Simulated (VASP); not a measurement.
# HfO₂: elastic tensor from stress against strain

HfO₂, Fm-3m (no. 225), 3 atoms in the cell. R2SCAN, elastic tensor from stress against strain; PAW potentials Hf_pv, O (PBE set).

Geometry: relaxed with this functional; Strain step: 0.005.

## Input

INCAR:
```
PREC = Accurate ; ENCUT = 720
EDIFF = 1E-8 ; ISMEAR = 0
SIGMA = 0.02 ; LREAL = False
LASPH = True ; ALGO = Normal
NELM = 120 ; LWAVE = False
LCHARG = False ; METAGGA = R2SCAN
LMIXTAU = True ; ISIF = 2
KPAR = 4 ; IBRION = 2
NSW = 30 ; EDIFFG = -0.002
```

KPOINTS:
```
Automatic mesh
0
Gamma
  14 14 14
  0 0 0
```

POSCAR.step1:
```
HfO2
 1.0000000000000000
     0.0000000000000000    2.5161049422821282    2.5161049422821282
     2.5035244175707176    0.0000000000000000    2.5161049422821282
     2.5035244175707176    2.5161049422821282    0.0000000000000000
 Hf  O
   1   2
Direct
  0.0000000000000000  0.0000000000000000  0.0000000000000000
  0.7500000000000001  0.7499999999999999  0.7499999999999999
  0.2500000000000000  0.2500000000000000  0.2500000000000000
```

POSCAR.step2:
```
HfO2
 1.0000000000000000
     0.0000000000000000    2.5161049422821282    2.5161049422821282
     2.5286854669935388    0.0000000000000000    2.5161049422821282
     2.5286854669935388    2.5161049422821282    0.0000000000000000
 Hf  O
   1   2
Direct
  0.0000000000000000  0.0000000000000000 -0.0000000000000000
  0.7500000000000000  0.7499999999999999  0.7500000000000000
  0.2500000000000000  0.2500000000000000  0.2500000000000000
```

POSCAR.step3:
```
HfO2
 1.0000000000000000
     0.0000000000000000    2.5098146799264227    2.5098146799264227
     2.5161049422821282   -0.0062902623557053    2.5161049422821282
     2.5161049422821282    2.5161049422821282   -0.0062902623557053
 Hf  O
   1   2
Direct
  0.0000000000000000  0.0000000000000000  0.0000000000000000
  0.7500000000000000  0.7500000000000000  0.7500000000000001
  0.2500000000000000  0.2500000000000000  0.2500000000000000
```

POSCAR.step4:
```
HfO2
 1.0000000000000000
     0.0000000000000000    2.5223952046378337    2.5223952046378337
     2.5161049422821282    0.0062902623557053    2.5161049422821282
     2.5161049422821282    2.5161049422821282    0.0062902623557053
 Hf  O
   1   2
Direct
  0.0000000000000000  0.0000000000000000 -0.0000000000000000
  0.7500000000000002  0.7500000000000002  0.7499999999999998
  0.2500000000000001  0.2500000000000001  0.2499999999999999
```

Commands (each step's output is kept before the next begins):
```
cat potpaw_PBE.64/Hf_pv/POTCAR potpaw_PBE.64/O/POTCAR > POTCAR
cp POSCAR.step1 POSCAR
mpirun -np 4 vasp_std > vasp.out
rm WAVECAR CHG
cp POSCAR.step2 POSCAR
mpirun -np 4 vasp_std > vasp.out
rm WAVECAR CHG
cp POSCAR.step3 POSCAR
mpirun -np 4 vasp_std > vasp.out
rm WAVECAR CHG
cp POSCAR.step4 POSCAR
mpirun -np 4 vasp_std > vasp.out
```

## Result

- Bulk modulus (GPa): 278.6
- Shear modulus (GPa): 126.5
- Lowest eigenvalue of the elastic tensor (GPa): 75.8

Elastic tensor (GPa):

|  | xx | yy | zz | yz | xz | xy |
|---|---|---|---|---|---|---|
| xx | 619.1 | 108.4 | 108.4 | 0.0 | 0.0 | 0.0 |
| yy | 108.4 | 619.1 | 108.4 | 0.0 | 0.0 | 0.0 |
| zz | 108.4 | 108.4 | 619.1 | 0.0 | 0.0 | 0.0 |
| yz | 0.0 | 0.0 | 0.0 | 75.8 | 0.0 | 0.0 |
| xz | 0.0 | 0.0 | 0.0 | 0.0 | 75.8 | 0.0 |
| xy | 0.0 | 0.0 | 0.0 | 0.0 | 0.0 | 75.8 |

Limits: the cell was relaxed beforehand at a higher cutoff and on a dense mesh; whether these settings would do for relaxing it wasn't tried.

VASP 6.6.1 took 685 s on 4 cores (Intel Xeon 6975P-C (Granite Rapids)), a shared host.
